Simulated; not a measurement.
# Competing defect configurations in cubic perovskite LaGaO3, charge +1

Calculated with an electronic-structure code (density functional theory, PAW, plane waves); no spin–orbit coupling unless a column names it. Supercell La8Ga8O24Li, charge +1, a = 7.729 Å, b = 7.729 Å, c = 7.729 Å, α = 90.00°, β = 90.00°, γ = 90.00°, the single k point (¼, ¼, ¼) without its symmetry partners. All starts hold the same atoms, so total energies compare directly. Each was relaxed with PBEsol in a fixed cell; other functionals are single points on PBEsol atoms.

Starts (places in fractions of the cell):
- start 1: Li started in the widest void at (0.250, 0.500, 0.500)
- start 2: Li started at a second open point at (0.500, 0.750, 0.500)
- start 3: an added Li started as a split pair with a Ga atom at (0.250, 0.250, 0.250)
- start 4: Li started on a Ga site and Ga started in the widest void, 2.73 Å apart on the ideal sites at (0.250, 0.250, 0.250; 0.000, 0.250, 0.000)
- start 5: Li started on an O site and O started in the widest void, 1.93 Å apart on the ideal sites at (0.250, 0.250, 0.500; 0.000, 0.250, 0.500)
- start 6: Li started midway between two neighbours at (0.375, 0.375, 0.500)

Q: Which start is likely to end lowest, and by about how much?

A: PBEsol: start 5, by 0.15 eV over the next; r²SCAN: start 5, by 0.11 eV over the next; HSE06: start 5, by 0.11 eV over the next.

```csv
start,PBEsol energy above the lowest (eV),r²SCAN energy above the lowest (eV),HSE06 energy above the lowest (eV),"moment (μB; PBEsol, HSE06)",nearest atoms at the end (Å)
start 1,0.67,0.46,0.64,0 (no spin),"O 1.88, O 1.89, O 1.89, O 1.90"
start 2,0.57,0.41,0.56,0 (no spin),"O 1.87, O 1.88, O 1.91, O 1.92"
start 3,0.15,0.11,0.11,0 (no spin),"O 1.70, O 1.81, O 1.90, O 1.96"
start 4,2.17,2.42,2.32,0 (no spin),"O 1.74, O 1.75, O 1.82, Ga 2.24"
start 5,0.00,0.00,0.00,0 (no spin),"O 1.70, O 1.82, O 1.90, O 1.96"
start 6,0.33,0.27,0.30,0 (no spin),"O 1.68, O 1.84, O 1.85, La 2.28"
```

The functionals agree on the lowest. The two lowest ends have the same neighbours, so their difference probably comes from their direction against the one k point and not from the structure. In start 4, start 5 an atom moved over 1.2 Å, so the end is another structure than the start's name says.

Nearest atoms count from the first placed atom, else from the first vacant site. Each end is a point of small forces, not tested as a minimum, and a lower structure may exist that no start reached. The ideal cubic host may itself distort, and open points of one kind can be equal by symmetry.

Run times: 18 timed runs behind this (inputs of 41 atoms) took 7.3 s to 2.4 min of wall time each (median 43 s), on 8 threads of various AMD EPYC, Arm Neoverse and Intel Xeon processors. For example: r2SCAN single point (6 runs), 7.3 to 19 s each; PBEsol relaxation (5 runs), 18 s to 1.7 min each; HSE06 single point (6 runs), 53 s to 2.4 min each. Launch command: `dft run in.yaml --threads 8 --pin off --max-ram 13300MiB --runs-dir r --events-out ev --progress --plain`. The times give a sense of scale, and aren't a controlled comparison. The machines were shared, and the program was a development build.
